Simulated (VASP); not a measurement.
ZnCdS2:

```
Zn Cd S
1.0
     3.98000    0.00000    0.00000
    -1.99000    3.44678    0.00000
     0.00000    0.00000    6.50000
Zn Cd S
1 1 2
Direct
  0.33333 0.66667 0.00000
  0.66667 0.33333 0.50000
  0.66667 0.33333 0.87500
  0.33333 0.66667 0.37500
```

The cell was built by a generator and needn't be a form met in nature.

```yaml
Program: VASP 6.6.1
Task: relaxation of cell and atoms
Functional: PBE
Potentials_or_basis: VASP PAW PBE potentials, release 64 (Zn, Cd, S)
Cutoff: 520 eV
k_mesh: 5 × 5 × 3
Occupations: gaussian, width 0.15 eV
Spin: no spin polarisation
```

At the start: pressure 3.5 GPa; volume 22.29 Å³/atom.

Task: Where does the relaxation end?

Result: Over 10 steps the energy falls by 49.9 meV/atom and the volume is 23.04 Å³/atom (+3.3 %); space group P3m1 (No. 156, to 0.05 Å).

Step by step:
```tsv
step	energy change (eV)	largest force (eV/Å)	pressure (GPa)	volume (Å³)
1	0.0000	1.3913	3.53	89.17
2	-0.1533	0.5439	-1.39	95.66
3	-0.1533	0.5372	-1.58	95.73
4	-0.1897	0.1872	-0.94	93.73
5	-0.1924	0.1991	0.51	92.27
6	-0.1940	0.1753	0.03	92.82
7	-0.1940	0.1778	-0.08	92.88
8	-0.1972	0.1189	-0.15	92.67
9	-0.1987	0.0821	-0.05	92.36
10	-0.1994	0.0257	0.49	92.14
```

Final structure:
```cif
data_structure
_symmetry_space_group_name_H-M 'P 1'
_symmetry_Int_Tables_number 1
_cell_length_a 4.0093
_cell_length_b 4.0093
_cell_length_c 6.6190
_cell_angle_alpha 90.000
_cell_angle_beta 90.000
_cell_angle_gamma 120.000
_cell_volume 92.14
loop_
_atom_site_label
_atom_site_type_symbol
_atom_site_fract_x
_atom_site_fract_y
_atom_site_fract_z
_atom_site_occupancy
Zn1 Zn 0.33333 0.66667 0.99872 1
Cd1 Cd 0.66667 0.33333 0.50507 1
S1 S 0.66667 0.33333 0.89181 1
S2 S 0.33333 0.66667 0.35440 1
```

The PBE cell relaxation behind this (4 atoms in its input) took 21 s on 4 MPI ranks of AMD EPYC 9R14 (Zen 4). Launch command: `mpirun -np 4 vasp_std > vasp.out`. The host was shared with other jobs, which can slow a run.
